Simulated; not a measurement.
## Kick test of a cell of CaHCl

The structure comes from a generated guess, relaxed at this level; another structure or a mixture of phases may lie lower.

All numbers below come from DFT PBE, scalar-relativistic, plane waves, PAW. Plane waves to 420 eV, a k mesh through Γ of 6×6×1 on the computed 6-atom cell and Gaussian smearing (0.02 eV); no spin polarisation.

The cell below (6 atoms, layer group p4/nmm (No. 64)) is relaxed within its symmetry. Only a and b repeat, and vacuum parts the sheet from its images along c.

```cif
data_structure
_symmetry_space_group_name_H-M 'P 1'
_symmetry_Int_Tables_number 1
_cell_length_a 3.7089
_cell_length_b 3.7089
_cell_length_c 33.9695
_cell_angle_alpha 90.000
_cell_angle_beta 90.000
_cell_angle_gamma 90.000
_cell_volume 467.29
loop_
_atom_site_label
_atom_site_type_symbol
_atom_site_fract_x
_atom_site_fract_y
_atom_site_fract_z
_atom_site_occupancy
Ca1 Ca 0.00000 0.50000 0.31913 1
Ca2 Ca 0.50000 0.00000 0.24020 1
H1 H 0.00000 0.00000 0.27966 1
H2 H 0.50000 0.50000 0.27966 1
Cl1 Cl 0.00000 0.50000 0.20464 1
Cl2 Cl 0.50000 0.00000 0.35469 1
```

For the test a repeat of it with 12 atoms (edges 7.42, 3.71 Å) was strained at random (σ = 1.5 % a component), the atoms were moved at random (σ = 0.15 Å), and all was relaxed again on a coarse 2×4×1 mesh (in the run’s order of axes) with 0.10 eV smearing, with no symmetry imposed.

Problem. What happens?

Solution. It returns, within 1 meV/atom of the unmoved cell on that mesh and with the same symmetry when read at 0.1 Å. So it is stable against the distortions that fit this cell and that this random move excites. Modes that don't fit the cell aren't tested.

Wall-clock times, where recorded: PBE single point (12 atoms), 46 s; PBE cell relaxation (2 runs, 6 to 12 atoms), 71 s to 4.9 min each. They ran on one thread of Arm Neoverse N1. Launch command: `dft run input.yaml --threads 1 --pin off --max-ram 2048MiB --backend cpu --events-out ev --progress --plain --runs-dir out`. The times give a sense of scale, and aren't a controlled comparison. The hosts were shared with other jobs. The program was a development build.
